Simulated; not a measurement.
## What DFT gives for Ta2Co

```yaml
crystal:
  lattice:
    - [0.00000, 0.00000, 4.95030]
    - [3.15795, -3.15795, 2.47515]
    - [3.15795, 3.15795, -2.47515]
  atoms:
    - { symbol: Ta, position: [0.65800, 0.50000, 0.81600] }
    - { symbol: Ta, position: [0.15800, 0.18400, 0.50000] }
    - { symbol: Ta, position: [0.34200, 0.50000, 0.18400] }
    - { symbol: Ta, position: [0.84200, 0.81600, 0.50000] }
    - { symbol: Co, position: [0.25000, 0.00000, 0.00000] }
    - { symbol: Co, position: [0.75000, 0.00000, 0.00000] }
```

Method: PBE, no spin polarisation; PAW, plane waves to 420 eV, 9×9×9 Γ-centred mesh, fermi-dirac occupations (width 0.1 eV), atoms fixed.

(1) What is the formation energy?

(2) What does the stress say?

(3) What do density and ELF say about some of the short contacts?

(4) Where is the largest force?

(5) How is the charge shared?

(6) Is there a gap?

Origin: a known structure type with other elements, at an estimated volume, so it need not be a known compound. Caveats: no spin polarisation, so a magnetic state may lie lower.

Results:

(1) -0.21 eV an atom against the elements' usual phases (free molecules for gases, crystals otherwise, with no correction for O₂ or N₂), so it is bound against them; other compounds may still compete. Relaxing would lower it.

(2) The pressure is -10.8 GPa (compression positive), so with the atoms held at these fractions the cell would first shrink. The principal stresses -12.9, -12.9, -6.8 GPa differ, so its shape would change too.

(3) Co–Co at 2.48 Å: least valence density 0.37 e/Å³ and ELF 0.33 there. Ta–Co at 2.68 Å: least valence density 0.33 e/Å³ and ELF 0.31 there. Ta–Ta at 2.82 Å: least valence density 0.32 e/Å³ and ELF 0.31 there. Both are smooth PAW fields, read partly inside the augmentation spheres.

(4) The largest is on Ta1 (and as large on other atoms): 0.52 eV/Å, components (0.37, 0.37, 0.00). It makes 72° with the line to a nearest neighbour, Co5 at 2.68 Å.

(5) Bader charges in e: Ta +0.54, Co -1.09. In the mean Ta gives up most and Co takes most.

(6) It is a metal, with about 6.2 states/eV a cell as the mean within 0.25 eV of the Fermi level, mostly Ta d (60 %) and Co d (26 %).

The run behind this (6 atoms in its input) needed 2.5 min (wall time) on one thread (processor not recorded). The program was a development build.
